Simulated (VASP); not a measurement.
# MoTe₂: band structure

MoTe₂, P6_3/mmc (no. 194), 6 atoms in the cell. TB-mBJ; PAW potentials Te, Mo_sv (PBE set).

What the run is for: bands; k points a path segment: 32; Route: KPOINTS_OPT.

## Input

INCAR.step1:
```
SYSTEM = Te2Mo
ISMEAR = 0 ; SIGMA = 0.03
LWAVE = .True. ; LCHARG = .False.
NBANDS = 52 ; PREC = Accurate
LASPH = .True. ; LREAL = .False.
ALGO = Normal ; EDIFF = 1E-7
NELM = 120 ; GGA_COMPAT = .False.
ENCUT = 490 ; EFERMI = MIDGAP
LMAXMIX = 6 ; GGA = PE
KPAR = 2
```

INCAR.step2, as INCAR.step1 but for:
```
- LWAVE = .True.
- GGA = PE
+ METAGGA = MBJ
+ LWAVE = .False.
+ LMIXTAU = .True.
+ ISTART = 1
```

KPOINTS:
```
Automatic mesh
0
Gamma
  9 9 2
  0 0 0
```

KPOINTS_OPT:
```
path GMKGALHA,LM,KH
32
line-mode
reciprocal
 0.0000000000  0.0000000000  0.0000000000  G
 0.5000000000  0.0000000000  0.0000000000  M

 0.5000000000  0.0000000000  0.0000000000  M
 0.3333333333  0.3333333333  0.0000000000  K

 0.3333333333  0.3333333333  0.0000000000  K
 0.0000000000  0.0000000000  0.0000000000  G

 0.0000000000  0.0000000000  0.0000000000  G
 0.0000000000  0.0000000000  0.5000000000  A

 0.0000000000  0.0000000000  0.5000000000  A
 0.5000000000  0.0000000000  0.5000000000  L

 0.5000000000  0.0000000000  0.5000000000  L
 0.3333333333  0.3333333333  0.5000000000  H

 0.3333333333  0.3333333333  0.5000000000  H
 0.0000000000  0.0000000000  0.5000000000  A

 0.5000000000  0.0000000000  0.5000000000  L
 0.5000000000  0.0000000000  0.0000000000  M

 0.3333333333  0.3333333333  0.0000000000  K
 0.3333333333  0.3333333333  0.5000000000  H
```

POSCAR:
```
Te2Mo
1.0
    3.5182000000      0.0000000000      0.0000000000
   -1.7591000000      3.0468505756      0.0000000000
    0.0000000000      0.0000000000     13.9736000000
Te Mo
4 2
Direct
    0.6666666667      0.3333333333      0.3790000000
    0.3333333333      0.6666666667      0.8790000000
    0.6666666667      0.3333333333      0.1210000000
    0.3333333333      0.6666666667      0.6210000000
    0.6666666667      0.3333333333      0.7500000000
    0.3333333333      0.6666666667      0.2500000000
```

Commands (each step's output is kept before the next begins):
```
cat potpaw_PBE.64/Te/POTCAR potpaw_PBE.64/Mo_sv/POTCAR > POTCAR
cp INCAR.step1 INCAR
mpirun -np 2 vasp_std > vasp.out
cp INCAR.step2 INCAR
mpirun -np 2 vasp_std > vasp.out
```

## Result

- Smallest gap over path and mesh (eV): 0.815
- Fermi level (eV): 8.499

Limits: Spin-orbit coupling is off, though it shifts bands of the heavy elements by a tenth of an eV or more.

VASP 6.6.1 took 1185 s on 2 cores (Intel Xeon Platinum 8259CL @ 2.50GHz (Skylake/Cascade Lake)), a shared host.
